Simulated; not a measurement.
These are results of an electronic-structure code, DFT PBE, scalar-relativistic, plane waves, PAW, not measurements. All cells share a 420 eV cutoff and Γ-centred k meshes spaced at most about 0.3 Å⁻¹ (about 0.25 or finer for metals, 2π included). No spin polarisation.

All energies are static (0 K, no zero-point motion).

Question: Order these relaxed structures of Si6B by energy, lowest first, with the energy over the lowest of them.
1.

```xyz
7
Lattice="5.1319 0.0000 0.0000 0.0000 5.1319 0.0000 0.0000 0.0000 4.5897" Properties=species:S:1:pos:R:3 pbc="T T T"
Si    0.8176    1.7303    1.4071
Si    4.3143    3.4016    1.4071
Si    1.7303    4.3143    3.1826
Si    3.4016    0.8176    3.1826
Si    2.5659    2.5659    0.0000
Si    0.0000    0.0000    0.0000
B     0.0000    0.0000    2.2949
```

2.

```xyz
14
Lattice="4.8832 2.8193 3.0246 -4.8832 2.8193 3.0246 0.0000 -5.6387 3.0246" Properties=species:S:1:pos:R:3 pbc="T T T"
Si    1.2539    1.4099    1.7140
Si   -1.2539   -1.4099    7.3597
Si   -0.6667    2.0450    5.0113
Si    0.6667   -2.0450    4.0624
Si   -1.8480    0.3809    1.7140
Si    1.8480   -0.3809    7.3597
Si    1.4377    1.5999    4.0624
Si   -1.4377   -1.5999    5.0113
Si    0.5941   -1.7908    1.7140
Si   -0.5941    1.7908    7.3597
Si   -2.1043    0.4451    4.0624
Si    2.1043   -0.4451    5.0113
B     0.0000    0.0000    0.8799
B     0.0000    0.0000    8.1938
```

3.

```xyz
14
Lattice="1.8624 1.0753 21.4496 -1.8624 1.0753 21.4496 0.0000 -2.1506 21.4496" Properties=species:S:1:pos:R:3 pbc="T T T"
Si    0.0000    0.0000   10.2950
Si    0.0000    0.0000    7.9356
Si    0.0000    0.0000   44.3567
Si    0.0000    0.0000   46.7328
Si    0.0000    0.0000   28.5212
Si    0.0000    0.0000   26.1635
Si    0.0000    0.0000   54.0537
Si    0.0000    0.0000   56.4131
Si    0.0000    0.0000   19.9920
Si    0.0000    0.0000   17.6159
Si    0.0000    0.0000   35.8275
Si    0.0000    0.0000   38.1852
B     0.0000    0.0000    0.8455
B     0.0000    0.0000   63.5032
```

Answer: 2 (0 meV/atom), 3 (72 meV/atom), 1 (300 meV/atom). Forms: cell 2 R-3; cell 3 R-3m; cell 1 P-4. Counting Si atoms around B (those within 1.25 times the shortest such distance or 1.15 times the sum of covalent radii, 1.27 where that leaves under three): cell 2 has B 3; cell 3 has B 3; cell 1 has B 6. Cell 2 holds Si–Si bonds in all directions (shortest 2.35 Å) and B–B pairs (shortest 1.76 Å); cell 3 holds Si–Si nets (shortest 2.32 Å) and B–B pairs (shortest 1.69 Å); cell 1 holds Si–Si nets (shortest 2.34 Å). All come from invented guesses. Even the lowest of the cells shown lies +0.13 eV/atom against the elements.

Cells relaxed within their symmetry can be saddle points. Some structure types and database cells were kept out of the candidates from the start, so a known form may be missing.
